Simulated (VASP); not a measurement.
# VASP 6.6.1 run: GeSe

INCAR

```
SIGMA = 0.02
GGA = PE
ISMEAR = -1
IBRION = -1
NBANDS = 17
LWAVE = .FALSE.
NELM = 56
LREAL = .FALSE.
ISIF = 2
ENCUT = 520
LASPH = .TRUE.
LCHARG = .FALSE.
EDIFF = 1E-8
NSW = 0
PREC = Accurate
```

KPOINTS

```
KPOINTS created by Atomic Simulation Environment
0
Gamma
8 8 8
0 0 0
```

POSCAR

```
Ge Se
 1.0000000000000000
    -0.0352793865000000    2.8037200846000001    2.8037200846000001
     2.8037200846000001   -0.0352793865000000    2.8037200846000001
     2.8037200846000001    2.8037200846000001   -0.0352793865000000
 Ge  Se
   1   1
Cartesian
  0.0000000000000000  0.0000000000000000  0.0000000000000000
  2.7860803913499996  2.7860803913499996  2.7860803913499996
```

The recommended PBE PAW datasets give the neutral cell 20 valence electrons.

Command

```
mpirun -np 1 vasp_std
```

**Question.** Predict the outcome of this run.

**Answer.** It converged. Results: gap between bands v and c on the k mesh -0.05 eV (bands overlap: a metal); least direct gap on the k mesh 0.09 eV; pressure 0.7 GPa. Band v is the last that the valence electrons fill when counted band by band, and c is the next.

OSZICAR

```
N       E                     dE             d eps       ncg     rms          rms(c)
DAV:   1     0.117559363718E+03    0.11756E+03   -0.10044E+04  2393   0.245E+03
DAV:   2     0.589759173672E+01   -0.11166E+03   -0.10755E+03  2426   0.461E+02
DAV:   3    -0.818533863735E+01   -0.14083E+02   -0.13986E+02  2590   0.101E+02
DAV:   4    -0.853515789698E+01   -0.34982E+00   -0.34952E+00  2695   0.161E+01
DAV:   5    -0.853977571099E+01   -0.46178E-02   -0.46175E-02  2797   0.220E+00    0.304E+00
DAV:   6    -0.844118787912E+01    0.98588E-01   -0.25821E-01  3229   0.324E+00    0.184E+00
DAV:   7    -0.844265474338E+01   -0.14669E-02   -0.45325E-02  2547   0.104E+00    0.881E-01
DAV:   8    -0.844463599638E+01   -0.19813E-02   -0.58077E-03  2884   0.879E-01    0.106E-01
DAV:   9    -0.844453003934E+01    0.10596E-03   -0.82679E-04  3145   0.357E-01    0.376E-02
DAV:  10    -0.844456809750E+01   -0.38058E-04   -0.98514E-05  2629   0.700E-02    0.121E-02
DAV:  11    -0.844456971639E+01   -0.16189E-05   -0.21012E-05  3123   0.639E-02    0.237E-03
DAV:  12    -0.844456980416E+01   -0.87762E-07   -0.14519E-06  2882   0.126E-02    0.167E-03
DAV:  13    -0.844456959688E+01    0.20727E-06   -0.12185E-07  2833   0.497E-03    0.573E-04
DAV:  14    -0.844456953905E+01    0.57835E-07   -0.22356E-08  2285   0.968E-04    0.166E-04
DAV:  15    -0.844456956106E+01   -0.22016E-07   -0.28292E-09  1407   0.688E-04    0.109E-04
DAV:  16    -0.844456956759E+01   -0.65252E-08   -0.32694E-10  1268   0.259E-04
   1 F= -.84445696E+01 E0= -.84444820E+01  d E =-.175161E-03
```

Standard output (part)

```
POSCAR found type information on POSCAR GeSe
 POSCAR found :  2 types and       2 ions
 LDA part: xc-table for (Slater+PW92), standard interpolation
 POSCAR, INCAR and KPOINTS ok, starting setup
 WAVECAR not read
 entering main loop
```

On sound settings PBE gives a gap of -0.05 eV on its mesh and a pressure of 0.7 GPa for the intended cell.

Cost: the VASP run behind this (2 atoms in its input) took 45 s on one MPI rank of Intel Xeon Platinum 8488C. The host was shared, so the time is rough.
